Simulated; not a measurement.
Electric field gradients in InCl

```
In Cl
1.0
     5.44100    0.00000    0.00000
    -2.72050    4.71205    0.00000
     0.00000    0.00000    6.42105
In Cl
2 2
Direct
  0.33333 0.66667 0.93865
  0.66667 0.33333 0.43865
  0.33333 0.66667 0.43735
  0.66667 0.33333 0.93735
```

Atoms are numbered in the order listed.

The conventional cell has a = 5.441 Å, b = 5.441 Å, c = 6.421 Å, α = 90.00°, β = 90.00°, γ = 120.00°. Around In (atom 1) lie 5 Cl at 3.14 to 3.22 Å. Cl (atom 3) is surrounded by 5 In at 3.14 to 3.22 Å.

The cell was built from the wurtzite type and relaxed in the same program, and has space group P6_3mc; it needn't be a known or the stable phase.

Levels of theory: DFT, PBE, all-electron PAW with datasets made for the crystal, scalar-relativistic; DFT, PBE, PAW with the program's default frozen-core files, scalar-relativistic.

For the crystal-made all-electron datasets (AE datasets): a Γ-centred 9×9×5 k mesh, Fermi–Dirac smearing of 0.08 eV, cutoff 240 eV (chosen by the program for this cell), no spin polarisation. PAW takes a cutoff of 420 eV at this cell. The runs share mesh, smearing and spin set-up.

Spin–orbit coupling is left out, which moves gradients at and beside heavy atoms by some per cent and at worst by a factor of two.

Vzz is the principal value of largest size of the traceless field-gradient tensor, in 10²¹ V/m², and η = (Vxx − Vyy)/Vzz with |Vzz| ≥ |Vyy| ≥ |Vxx|.

```tsv
site	site symmetry	Vzz (η), AE datasets	Vzz (η), PAW
In1	3m.	-0.64 (η = 0.00)	-0.63 (η = 0.00)
Cl3	3m.	0.19 (η = 0.00)	0.19 (η = 0.00)
```

The Cartesian tensor at In1 from AE datasets, in 10²¹ V/m²:

```
 0.32  0.00  0.00
 0.00  0.32  0.00
 0.00  0.00 -0.64
```

Taking Q(In-113) = 0.76 b, what quadrupole coupling constant follows at In1 from AE datasets?

Cq = eQVzz/h = 24.180 MHz × 0.76 × (-0.64) = -11.8 MHz.

Timing: of two timed runs behind this (inputs of 4 atoms), the shorter took 39 s of wall time and the longer 56 s, on one thread (processor not recorded). The program was a development build.
